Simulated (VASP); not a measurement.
# From VASP inputs to the unnamed code: HgS (distorted zincblende)

INCAR

```
NELM = 120
NBANDS = 16
GGA = PE
ISIF = 2
LWAVE = .FALSE.
NSW = 0
LASPH = .TRUE.
LREAL = .FALSE.
EDIFF = 1E-7
ISMEAR = -1
ENCUT = 520
IBRION = -1
LCHARG = .FALSE.
PREC = Accurate
SIGMA = 0.02
```

KPOINTS

```
KPOINTS created by Atomic Simulation Environment
0
Gamma
6 6 6
0 0 0
```

POSCAR

```
Hg S
 1.0000000000000000
     0.0135000000000000    2.9251000000000000    2.9529999999999998
     3.0442999999999998   -0.0122000000000000    2.9788000000000001
     2.9908999999999999    2.8974000000000002    0.0412000000000000
 Hg  S
   1   1
Cartesian
  0.0346455800000000  0.0339624700000000  0.0228596200000000
  1.5540774899999998  1.3831203100000000  1.6946654600000000
```

VASP ran with the recommended PBE PAW datasets (18 valence electrons in the cell).

Task: Write an unnamed-code input for this cell and level of theory.

Result: 

```yaml
crystal:
  lattice:
    - [0.0135, 2.9251, 2.953]
    - [3.0443, -0.0122, 2.9788]
    - [2.9909, 2.8974, 0.0412]
  atoms:
    - { symbol: Hg, position: [0.0039, 0.0037, 0.0078] }
    - { symbol: S, position: [0.2657, 0.3026, 0.2104] }
kpoints:
  mp_grid: { grid: [6, 6, 6] }
hamiltonian:
  xc: pbe
scf:
  occupations: { method: fermi_dirac, width: 0.02 }
  n_extra_bands: 4
output:
  forces: true
  stress: true
  eigenvalues: true
```

Other inputs would serve too.

|  | VASP | unnamed code |
| --- | --- | --- |
| gap between bands v and c on the k mesh | 0.11 eV | 0.11 eV |
| least direct gap on the k mesh | 0.11 eV | 0.11 eV |
| pressure | 2.8 GPa | 2.6 GPa |
| largest force | 0.59 eV/Å | 0.57 eV/Å |

The two codes use different PAW datasets and cutoffs. VASP's cell holds 18 valence electrons and the unnamed code's 26. The unnamed code's stress includes a Pulay correction; VASP's doesn't.

The PBE single point behind this (2 atoms in its input) took 27 s of wall time on one MPI rank of Intel Xeon 6975P-C. The command was `mpirun -np 1 vasp_std`. The host was shared with other jobs, which can slow a run.
